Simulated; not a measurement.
**How much do the gradients of Fe2Cu2Ge4O13 depend on the method?**

Cell: a Materials Project structure (computed, not necessarily an observed phase), its atoms then relaxed with PBE in this cell.

```yaml
crystal:
  lattice:
    - [4.96754, 0.00000, 0.00000]
    - [0.00000, 8.70946, 0.00000]
    - [-1.30064, 0.00000, 12.12889]
  atoms:
    - { symbol: Fe, position: [0.95570, 0.06155, 0.62271] }
    - { symbol: Fe, position: [0.04430, 0.56155, 0.37729] }
    - { symbol: Fe, position: [0.04430, 0.93845, 0.37729] }
    - { symbol: Fe, position: [0.95570, 0.43845, 0.62271] }
    - { symbol: Cu, position: [0.96040, 0.99767, 0.87501] }
    - { symbol: Cu, position: [0.03960, 0.49767, 0.12499] }
    - { symbol: Cu, position: [0.03960, 0.00233, 0.12499] }
    - { symbol: Cu, position: [0.96040, 0.50233, 0.87501] }
    - { symbol: Ge, position: [0.60658, 0.75000, 0.50799] }
    - { symbol: Ge, position: [0.39342, 0.25000, 0.49201] }
    - { symbol: Ge, position: [0.39551, 0.75000, 0.99433] }
    - { symbol: Ge, position: [0.60449, 0.25000, 0.00567] }
    - { symbol: Ge, position: [0.32842, 0.75000, 0.74476] }
    - { symbol: Ge, position: [0.67158, 0.25000, 0.25524] }
    - { symbol: Ge, position: [0.48029, 0.75000, 0.24062] }
    - { symbol: Ge, position: [0.51971, 0.25000, 0.75938] }
    - { symbol: O, position: [0.79840, 0.41971, 0.00274] }
    - { symbol: O, position: [0.20160, 0.91971, 0.99726] }
    - { symbol: O, position: [0.20160, 0.58029, 0.99726] }
    - { symbol: O, position: [0.79840, 0.08029, 0.00274] }
    - { symbol: O, position: [0.27601, 0.75000, 0.43392] }
    - { symbol: O, position: [0.72399, 0.25000, 0.56608] }
    - { symbol: O, position: [0.87253, 0.42091, 0.25896] }
    - { symbol: O, position: [0.12747, 0.92091, 0.74104] }
    - { symbol: O, position: [0.12747, 0.57909, 0.74104] }
    - { symbol: O, position: [0.87253, 0.07909, 0.25896] }
    - { symbol: O, position: [0.20814, 0.42587, 0.49563] }
    - { symbol: O, position: [0.79186, 0.92587, 0.50437] }
    - { symbol: O, position: [0.79186, 0.57413, 0.50437] }
    - { symbol: O, position: [0.20814, 0.07413, 0.49563] }
    - { symbol: O, position: [0.55381, 0.75000, 0.87094] }
    - { symbol: O, position: [0.44619, 0.25000, 0.12906] }
    - { symbol: O, position: [0.22451, 0.25000, 0.66357] }
    - { symbol: O, position: [0.77549, 0.75000, 0.33643] }
    - { symbol: O, position: [0.43549, 0.25000, 0.34926] }
    - { symbol: O, position: [0.56451, 0.75000, 0.65074] }
    - { symbol: O, position: [0.36625, 0.25000, 0.88660] }
    - { symbol: O, position: [0.63375, 0.75000, 0.11340] }
    - { symbol: O, position: [0.72920, 0.08459, 0.75268] }
    - { symbol: O, position: [0.27080, 0.58459, 0.24732] }
    - { symbol: O, position: [0.27080, 0.91541, 0.24732] }
    - { symbol: O, position: [0.72920, 0.41541, 0.75268] }
```

Sites (sets of like atoms) are named by element and the number of their first atom in this list.

First run. Level of theory: DFT, PBE, plane waves and PAW, scalar-relativistic, collinear spin, 420 eV cutoff, Γ-centred 7×4×3 k-points, Fermi–Dirac smearing 0.05 eV. Start moments as typed (μB): 5 5 -5 -5 -1 -1 1 1 0 0 0 0 0 0 0 0 0 0 0 0 0 0 0 0 0 0 0 0 0 0 0 0 0 0 0 0 0 0 0 0 0 0 by atom. The program fits them to the shells of the files, so those used differ somewhat.

```json
{"site": "Fe", "atom": "1", "V_zz (10²¹ V/m²)": "-3.03", "η": "0.53", "m (μB)": "3.71"}
{"site": "Cu", "atom": "5", "V_zz (10²¹ V/m²)": "-10.05", "η": "0.24", "m (μB)": "-0.56"}
{"site": "Ge9", "atom": "9", "V_zz (10²¹ V/m²)": "4.74", "η": "0.08", "m (μB)": "0.00"}
{"site": "Ge11", "atom": "11", "V_zz (10²¹ V/m²)": "3.31", "η": "0.64", "m (μB)": "0.00"}
{"site": "Ge13", "atom": "13", "V_zz (10²¹ V/m²)": "3.65", "η": "0.37", "m (μB)": "0.00"}
{"site": "Ge15", "atom": "15", "V_zz (10²¹ V/m²)": "4.53", "η": "0.63", "m (μB)": "0.00"}
{"site": "O17", "atom": "17", "V_zz (10²¹ V/m²)": "-10.75", "η": "0.37", "m (μB)": "0.01"}
{"site": "O21", "atom": "21", "V_zz (10²¹ V/m²)": "8.99", "η": "0.88", "m (μB)": "0.00"}
{"site": "O23", "atom": "23", "V_zz (10²¹ V/m²)": "-9.88", "η": "0.75", "m (μB)": "0.04"}
{"site": "O27", "atom": "27", "V_zz (10²¹ V/m²)": "7.82", "η": "0.58", "m (μB)": "0.04"}
{"site": "O33", "atom": "33", "V_zz (10²¹ V/m²)": "8.43", "η": "0.53", "m (μB)": "0.00"}
{"site": "O35", "atom": "35", "V_zz (10²¹ V/m²)": "13.10", "η": "0.41", "m (μB)": "0.00"}
{"site": "O37", "atom": "37", "V_zz (10²¹ V/m²)": "-10.56", "η": "0.80", "m (μB)": "0.00"}
{"site": "O39", "atom": "39", "V_zz (10²¹ V/m²)": "-8.44", "η": "0.85", "m (μB)": "0.04"}
```

Second run. The same atoms and settings, except that a Hubbard term is added (U = 4.0 eV on Fe d, U = 5.0 eV on Cu d).

Problem. What does the second run give?

Solution. 

```csv
site,atom,V_zz,η,change of V_zz,m (μB)
Fe,1,-3.71,0.59,-0.68,3.90
Cu,5,-12.71,0.28,-2.66,-0.65
Ge9,9,4.93,0.07,+0.19,0.00
Ge11,11,3.28,0.69,-0.03,0.00
Ge13,13,3.78,0.27,+0.13,0.00
Ge15,15,4.74,0.60,+0.21,0.00
O17,17,-10.29,0.54,+0.46,0.01
O21,21,9.30,0.86,+0.31,0.00
O23,23,-10.37,0.75,-0.49,0.03
O27,27,8.21,0.74,+0.39,0.03
O33,33,8.43,0.45,0.00,0.00
O35,35,13.10,0.40,0.00,0.00
O37,37,-10.59,0.81,-0.03,0.00
O39,39,-8.87,0.89,-0.43,0.03
```

The largest change of V_zz is on Cu, from -10.05 to -12.71. In per cent, |V_zz| changes by +23 on Fe, +26 on Cu, -1 to +5 on Ge, -4 to +5 on O (all sites that start above 0.5). Where |V_zz| stays above 0.1, η moves most on O17, from 0.37 to 0.54. The table leaves out 1 of the 15 sites, with |V_zz| up to 10.88; their tensors move by 0.06 at most along any direction. The statements above cover all sites. The absolute magnetisation of the cell goes from 20.7 to 21.7 μB. Isomer shifts (Fe against α-Fe, from the density at the nucleus and a line fitted to measured compounds for each functional; the lines scatter by about 0.1 mm/s, so smaller changes between functionals mean little): Fe 0.63 → 0.44 mm/s.

With these PAW files V_zz is typically within 2 to 3 % of all-electron values, but misses above 10 % occur on Fe. The magnetic order is the one that the run reached from its start moments, not necessarily the measured one.
For the first run: The largest force is 0.3 eV/Å, so the atoms aren't at the calculated equilibrium and relaxing them would move these values.
For the second run: The largest force is 0.4 eV/Å, so the atoms aren't at the calculated equilibrium and relaxing them would move these values.

Of two timed runs behind this (inputs of 42 atoms), the shorter took 4.1 min of wall time and the longer 4.3 min, on 4 threads of AMD EPYC 9R45 (Zen 5). Launch command: `dft run input.yaml --threads 4 --pin off --max-ram 10240MiB --backend cpu --events-out ev --progress --plain --runs-dir out`. The hosts were shared, so the times are rough. The program was a development build.
